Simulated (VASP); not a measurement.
Slab: WSe2, a slab with vacuum.

```
Se W
1.0
     3.28701    0.00000    0.00000
     1.64350    2.84663    0.00000
     0.00000    0.00000   26.18384
Se W
4 2
Direct
  0.00000 0.00000 0.31359
  0.00000 0.00000 0.44230
  0.66667 0.66667 0.55813
  0.66667 0.66667 0.68687
  0.33333 0.33333 0.37801
  0.00000 0.00000 0.62249
```

The cell was built by a generator and needn't be a form met in nature.

Program: VASP 6.6.1. Alike in all runs: task single point; level PBE; potentials or basis VASP PAW PBE potentials, release 64 (Se, W_sv); cell as given; smearing gaussian 0.05 eV. Hardware: 1 thread of Intel(R) Xeon(R) 6975P-C (Granite Rapids) (shared host).

Question: Order these runs on this cell by their wall time, lowest first.
A. spin SOC, no magnetisation; k mesh 12 × 12 × 1; cutoff (eV) 520
B. spin off; k mesh 18 × 18 × 1; cutoff (eV) 700
C. spin off; k mesh 6 × 6 × 1; cutoff (eV) 520

Answer: C (54 s), B (550 s), A (1200 s).
